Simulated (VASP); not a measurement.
# SnSe (Fm-3m) in VASP: further runs, part 2 of 2

VASP 6.6.1. The steps go on from the part before.

## 3. Relaxation of cell and atoms, LDA

This run uses another cell than the first one, of 25.68 Å³/atom, 0.942 times its volume.

Contents of INCAR:

```
ALGO = Normal ; EDIFF = 1E-7
EDIFFG = -0.005 ; ENCUT = 600
IBRION = 2 ; ISIF = 3
ISMEAR = 0 ; LASPH = T
LCHARG = F ; LREAL = F
LWAVE = F ; NELM = 80
NSW = 90 ; PREC = Accurate
SIGMA = 0.03
```

Contents of KPOINTS:

```
k-points
0
Gamma
  10 10 10
```

Contents of POSCAR:

```
SnSe                                    
1.0
    0.0000000000      2.9503315409      2.9503315409
    2.9503315409      0.0000000000      2.9503315409
    2.9503315409      2.9503315409      0.0000000000
  Sn              Se            
     1     1
Direct
     0.0000000000000000    0.0000000000000000    0.0000000000000000
     0.5000000000000000    0.5000000000000000    0.5000000000000000
```

Potentials or basis: VASP PAW LDA potentials, release 64 (Sn_d, Se).

On the command line:

```console
cat potpaw_LDA.64/Sn_d/POTCAR potpaw_LDA.64/Se/POTCAR > POTCAR
mpirun -np 1 vasp_std > vasp.out
```

OUTCAR:

```text
EDIFF = 1E-7
   EDIFFG = -0.005
   ENCUT = 600
   IBRION = 2
   ISIF = 3
   ISMEAR = 0
   LASPH = T
   LREAL = F
   NELM = 80
   NSW = 90
   PREC = Accurate

 ion  position               nearest neighbor table
   1  0.000  0.000  0.000-   2 2.95   2 2.95   2 2.95   2 2.95   2 2.95   2 2.95
   2  0.500  0.500  0.500-   1 2.95   1 2.95   1 2.95   1 2.95   1 2.95   1 2.95

  LATTYP: Found a face centered cubic cell.
 ALAT       =     5.9006630818

  Lattice vectors:

 A1 = (   0.0000000000,   2.9503315409,   2.9503315409)
 A2 = (   2.9503315409,   0.0000000000,   2.9503315409)
 A3 = (   2.9503315409,   2.9503315409,   0.0000000000)

Analysis of symmetry for initial positions (statically):
=====================================================================
 Subroutine PRICEL returns:
 Original cell was already a primitive cell.

 Routine SETGRP: Setting up the symmetry group for a
 face centered cubic supercell.

 Subroutine GETGRP returns: Found 48 space group operations
 (whereof 48 operations were pure point group operations)
 out of a pool of 48 trial point group operations.

The static configuration has the point symmetry O_h .

Analysis of symmetry for dynamics (positions and initial velocities):
=====================================================================
 Subroutine PRICEL returns:
 Original cell was already a primitive cell.

 Routine SETGRP: Setting up the symmetry group for a
 face centered cubic supercell.

 Subroutine GETGRP returns: Found 48 space group operations
 (whereof 48 operations were pure point group operations)
 out of a pool of 48 trial point group operations.

The dynamic configuration has the point symmetry O_h .

 Subroutine INISYM returns: Found 48 space group operations
 (whereof 48 operations are pure point group operations),
 and found     1 'primitive' translations

----------------------------------------------------------------------------------------

                                     Primitive cell

  volume of cell :      51.3621

  direct lattice vectors                    reciprocal lattice vectors
     0.000000000  2.950331541  2.950331541    -0.169472479  0.169472479  0.169472479
     2.950331541  0.000000000  2.950331541     0.169472479 -0.169472479  0.169472479
     2.950331541  2.950331541  0.000000000     0.169472479  0.169472479 -0.169472479

  length of vectors
     4.172398879  4.172398879  4.172398879     0.293534944  0.293534944  0.293534944

  position of ions in fractional coordinates (direct lattice)
     0.000000000  0.000000000  0.000000000
     0.500000000  0.500000000  0.500000000

  ion indices of the primitive-cell ions
   primitive index   ion index
                 1           1
                 2           2

----------------------------------------------------------------------------------------

 KPOINTS: k-points

Automatic generation of k-mesh.
 Grid dimensions read from file:
 generate k-points for:   10   10   10

 Generating k-lattice:

  Cartesian coordinates                     Fractional coordinates (reciprocal lattice)
    -0.016947248  0.016947248  0.016947248     0.100000000  0.000000000  0.000000000
     0.016947248 -0.016947248  0.016947248     0.000000000  0.100000000  0.000000000
[... 39 lines left out ...]
 [... further k-points ...]
   k-points           NKPTS =     47   k-points in BZ     NKDIM =     47   number of bands    NBANDS=     14
   number of dos      NEDOS =    301   number of ions     NIONS =      2
   total plane-waves  NPLWV =  46656
   dimension x,y,z NGX =    36 NGY =   36 NGZ =   36
   dimension x,y,z NGXF=    72 NGYF=   72 NGZF=   72
   ions per type =               1   1
   NGX,Y,Z   is equivalent  to a cutoff of  14.34, 14.34, 14.34 a.u.
   NGXF,Y,Z  is equivalent  to a cutoff of  28.69, 28.69, 28.69 a.u.
 SYSTEM =  unknown system
   PREC   = accura    normal or accurate (medium, high low for compatibility)
   ISTART =      0    job   : 0-new  1-cont  2-samecut
   ICHARG =      2    charge: 1-file 2-atom 10-const
   ISPIN  =      1    spin polarized calculation?
   LNONCOLLINEAR =      F non collinear calculations
   LSORBIT =      F    spin-orbit coupling
   LASPH  =      T    aspherical Exc in radial PAW
   ENCUT  =  600.0 eV  44.10 Ry    6.64 a.u.   8.33  8.33  8.33*2*pi/ulx,y,z
   NELM   =     80;   NELMIN=  2; NELMDL= -5     # of ELM steps
   EDIFF  = 0.1E-06   stopping-criterion for ELM
   LREAL  =      F    real-space projection
   EDIFFG = -.5E-02   stopping-criterion for IOM
   NSW    =     90    number of steps for IOM
   IBRION =      2    ionic relax: 0-MD 1-quasi-New 2-CG
   NFREE  =      1    steps in history (QN), initial steepest desc. (CG)
   ISIF   =      3    stress and relaxation
   ISYM   =      2    0-nonsym 1-usesym 2-fastsym
   POTIM  = 0.5000    time-step for ionic-motion
   TEBEG  =    0.0;   TEEND  =   0.0 temperature during run
   PSTRESS=    0.0 pullay stress
   NELECT =      20.0000    total number of electrons
   NUPDOWN=      -1.0000    fix difference up-down
   EMIN   =  10.00;   EMAX   =-10.00  energy-range for DOS
   EFERMI =   0.00;   METHOD = LEGACY
   ISMEAR =     0;   SIGMA  =   0.03  broadening in eV -4-tet -1-fermi 0-gaus
   EFERMI_NEDOS =   21; number of points for ismear=-14 and -15
   IALGO  =     38    algorithm
   IMIX   =      4    mixing-type and parameters
     AMIX     =   0.40;   BMIX     =  1.00
     AMIX_MAG =   1.60;   BMIX_MAG =  1.00
  volume/ion in A,a.u.               =      25.68       173.30
  Fermi-wavevector in a.u.,A,eV,Ry     =   1.195466  2.259104 19.444626  1.429140
  Thomas-Fermi vector in A             =   2.331431
   LORBIT       =      0    0 simple, 1 ext, 2 COOP (PROOUT), +10 PAW based schemes
   GGA     = CA    functional components
   LHFCALC =     F    Hartree Fock is set to
   AEXX    =    0.0000 exact exchange contribution
   IVDW    =     0    specifies the selected vdW correction
   LEPSILON=     F    determine dielectric tensor
   LRPA    =     F    only Hartree local field effects (RPA)
 conjugate gradient relaxation of ions
 non-spin polarized calculation
 Gauss-broadening in eV      SIGMA  =   0.03
  energy-cutoff  :      600.00
  volume of cell :       51.36
 maximum number of plane-waves:      1736
 NGX is ok and might be reduce to    36
   NGX = 17   NGY = 17   NGZ = 17

 number of electron      20.0000000 magnetization

 Free energy of the ion-electron system (eV)
  ---------------------------------------------------
  ext. energy  EPLUGINS =         0.00000000
  ---------------------------------------------------
  free energy    TOTEN  =        -9.50113947 eV

  energy without entropy =       -9.50113947  energy(sigma->0) =       -9.50113947

 E-fermi :   6.3194     XC(G=0): -10.1495

 val. band max:        6.1239556008   @ k =  -0.2000   0.2000   0.0000
 cond. band min:       6.5567447635   @ k =  -0.4000   0.1000   0.0000
 fundamental gap:      0.4327891627
 Fermi energy:         6.3194423275

 k-point     1 :       0.0000    0.0000    0.0000
  band No.  band energies     occupation
      1     -15.3727      2.00000
      2     -15.3727      2.00000
      3     -15.3681      2.00000
      4     -15.3681      2.00000
      5     -15.3681      2.00000
      6      -8.1680      2.00000
      7       1.1389      2.00000
      8       3.7825      2.00000
      9       3.7825      2.00000
     10       3.7825      2.00000
     11      10.5663      0.00000
     12      10.5663      0.00000
     13      10.5663      0.00000
     14      11.9161      0.00000
[... 377 lines left out ...]
      1     -15.4010      2.00000
      2     -15.3738      2.00000
      3     -15.3664      2.00000
      4     -15.3505      2.00000
      5     -15.3495      2.00000
      6      -7.0917      2.00000
      7      -0.8681      2.00000
      8       2.0866      2.00000
      9       2.5638      2.00000
     10       2.9833      2.00000
     11       9.4065      0.00000
     12      10.1272      0.00000
     13      10.7857      0.00000
     14      11.2079      0.00000

 [... further k-points ...]
[... 5 lines left out ...]
  --------------------------------------------------------------------------------------
  -------------------------------------------------------------------------------------
  Total       -0.0011446     -0.0011446     -0.0011446      0.0000000      0.0000000     -0.0000000
  in kB       -0.0357058     -0.0357058     -0.0357058      0.0000000      0.0000000     -0.0000000
  external PRESSURE =      -0.0357058 kB  Pullay stress =       0.0000000 kB

 VOLUME and BASIS-vectors are now :
 -----------------------------------------------------------------------------
  energy-cutoff  :      600.00
  volume of cell :       51.36
      direct lattice vectors                 reciprocal lattice vectors
     0.000000000  2.950331541  2.950331541    -0.169472479  0.169472479  0.169472479
     2.950331541  0.000000000  2.950331541     0.169472479 -0.169472479  0.169472479
     2.950331541  2.950331541  0.000000000     0.169472479  0.169472479 -0.169472479

 POSITION                                       TOTAL-FORCE (eV/Angst)
 -----------------------------------------------------------------------------------
      0.00000      0.00000      0.00000         0.000000      0.000000      0.000000
      2.95033      2.95033      2.95033         0.000000      0.000000      0.000000
 -----------------------------------------------------------------------------------
    total drift:                               -0.000000      0.000000      0.000000

  FREE ENERGIE OF THE ION-ELECTRON SYSTEM (eV)
  ---------------------------------------------------
  free  energy   TOTEN  =        -9.5011394676 eV

  energy  without entropy=       -9.5011394676  energy(sigma->0) =       -9.50113947

 reached required accuracy - stopping structural energy minimisation
```

It took 23 s on 1 thread of Intel Xeon Platinum 8488C (Sapphire Rapids), shared host; peak memory 0.19 GiB.

Results:

* Free energy: -9.5011 eV
* Pressure after relaxing: 0.0 GPa
* Band gap on the k mesh: 0.43 eV, indirect (least direct gap 0.57 eV)

Final structure:
```
Sn Se
1.0
     0.00000    2.95033    2.95033
     2.95033    0.00000    2.95033
     2.95033    2.95033    0.00000
Sn Se
1 1
Direct
  0.00000 0.00000 0.00000
  0.50000 0.50000 0.50000
```

Levels at points of the mesh, in eV from the valence-band top:
```tsv
k point	band 8	band 9	band 10	band 11	band 12	band 13
(0.00, 0.00, 0.00)	-2.34	-2.34	-2.34	4.44	4.44	4.44
(0.50, 0.00, 0.00)	-2.07	-2.07	-0.14	0.76	1.14	1.14
(0.50, 0.50, 0.00)	-5.90	-3.92	-3.92	2.78	5.59	5.59
```

Caveat: the relaxation stopped at its first step, so nothing moved; spin-orbit coupling is left out, which moves the levels of the heavy elements. A k mesh can miss the band edges.
